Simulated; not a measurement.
**ThSb (zincblende structure)**

Computed with an electronic-structure code (plane waves, PAW, 500 eV cutoff): r²SCAN, scalar-relativistic, no spin polarisation, Γ-centred 8×8×8 mesh, 0.05 eV Gaussian smearing; PAW files: the program's generated set soft_2.

```xyz
2
Lattice="0.0000 3.5360 3.5360 3.5360 0.0000 3.5360 3.5360 3.5360 0.0000" Properties=species:S:1:pos:R:3 pbc="T T T"
Th    0.0000    0.0000    0.0000
Sb    1.7680    1.7680    1.7680
```

The start was a prototype's sites filled with these elements. The Crystallography Open Database lists the compound in space group Fm-3m (rock salt), so this is a trial structure.

Cell and atoms are those of this level's equilibrium.

The cell has space group F-43m (read at 0.01 Å). In it the stress is 0.05, 0.05, 0.05, 0.00, 0.00, 0.00 GPa and the largest force component 0.000 eV/Å. Each change below starts from this cell, without further relaxation. Stress is in GPa, positive in compression, in the order xx, yy, zz, yz, xz, xy; energies are counted from the cell above and are free energies with the smearing's entropy, which match forces and stress in a metal.

Task: What happens when atom 1 (Th) is moved by 0.02 Å along z?

Result: The energy changes by 1.3 meV per cell, and the force on it along the shift is -0.133 eV/Å (−F/u = 6.66 eV/Å²). Stress: 0.06, 0.06, 0.05, 0.00, 0.00, 0.43.
| atom | Fx (eV/Å) | Fy | Fz |
| --- | --- | --- | --- |
| Th1 | 0.000 | 0.000 | -0.133 |
| Sb2 | 0.000 | 0.000 | 0.133 |
In a harmonic crystal the energy would rise by −½F·u = ½ × 6.66 × 0.02² eV = 1.3 meV, which matches.

Task: What stress follows from an engineering strain of 3 % in xy, atoms carried along?

Result: 0.10, 0.10, 0.12, 0.00, 0.00, -1.14 GPa; the energy changes by 9.4 meV per cell.
| atom | Fx (eV/Å) | Fy | Fz |
| --- | --- | --- | --- |
| Th1 | 0.000 | 0.000 | 0.353 |
| Sb2 | 0.000 | 0.000 | -0.353 |
The change of the stress over the strain gives a clamped-atom stiffness of about 38 GPa for this component.
In a harmonic crystal the energy would rise by V(½Cε² − σ₀ε), with σ₀ the stress of the unstrained cell, = 9.4 meV, which matches.

Task: All atoms and the cell are disturbed at random:
```xyz
2
Lattice="0.0180 3.5344 3.5553 3.5299 0.0379 3.5354 3.5760 3.5605 -0.0082" Properties=species:S:1:pos:R:3 pbc="T T T"
Th    0.0062   -0.0846    0.0405
Sb    1.7747    1.8678    1.7302
```
Give the energy change, the stress and the forces.

Result: 85.1 meV per cell; stress 0.45, -0.16, 0.30, -0.08, -3.27, 1.03 GPa.
```tsv
atom	Fx (eV/Å)	Fy	Fz
Th1	0.110	0.976	-0.315
Sb2	-0.110	-0.976	0.315
```

These numbers lack spin–orbit coupling. The cell is a metal with an odd number of electrons, and spin polarisation wasn't tried.

Run times: 4 timed runs behind this (r2SCAN single point; inputs of 2 atoms) needed 15 to 43 s of wall time each, on 2 threads of Arm Neoverse V2. Launch command: `dft run input.yaml --threads 2 --pin off --max-ram 3072MiB --backend cpu --events-out ev --progress --plain --runs-dir out`. The hosts were shared, and the program was a development build.
